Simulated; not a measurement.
Theory: DFT PBE, scalar-relativistic, plane waves, PAW. Settings: cutoff 420 eV, Γ-centred meshes spaced at most about 0.3 Å⁻¹, and about 0.25 Å⁻¹ or finer for metals (2π included), Gaussian smearing. Spin is collinear in cells that carry moments; the others ran without spin or lost their moments.

Temperature and zero-point effects are left out.

Problem. Order these relaxed structures of YF5 by energy, lowest first, with the energy over the lowest of them.
1.
(parallel moments up to 0.5 μB)
```
Y F
1.0
     0.00000    3.16579    3.16579
     3.16579    0.00000    3.16579
     3.16579    3.16579    0.00000
Y F
1 5
Direct
  0.00000 0.00000 0.00000
  0.25000 0.25000 0.25000
  0.12172 0.62609 0.62609
  0.62609 0.62609 0.62609
  0.62609 0.12172 0.62609
  0.62609 0.62609 0.12172
```

2.
(parallel moments up to 0.5 μB)
```
Y F
1.0
     4.28554    0.00000    0.00000
    -2.14277    3.71139    0.00000
     0.00000    0.00000    4.45159
Y F
1 5
Direct
  0.00000 0.00000 0.50000
  0.00000 0.00000 0.00000
  0.66667 0.33333 0.71230
  0.66667 0.33333 0.28770
  0.33333 0.66667 0.28770
  0.33333 0.66667 0.71230
```

3.
(no moments)
```
Y F
1.0
     4.86462    0.00000    0.00000
     0.00000    4.86462    0.00000
     0.00000    0.00000    4.31211
Y F
1 5
Cartesian
  2.4323 2.4323 0.0000
  1.5137 0.0000 0.0000
  3.3509 0.0000 0.0000
  0.0000 1.5137 0.0000
  0.0000 3.3509 0.0000
  2.4323 2.4323 2.1561
```

Solution. 2 (0 meV/atom), 3 (125 meV/atom), 1 (220 meV/atom). Forms: cell 2 P6/mmm; cell 3 P4/mmm; cell 1 F-43m. Counting F atoms around Y (those within 1.25 times the shortest such distance or 1.15 times the sum of covalent radii, 1.27 where that leaves under three; a plus sign parts nearer from farther groups): cell 2 has Y 2+12; cell 3 has Y 2+8; cell 1 has Y 16. All come from invented guesses.

Another magnetic order may lie lower. Cells relaxed within their symmetry can be saddle points. Some structure types and database cells were kept out of the candidates from the start, so a known form may be missing.
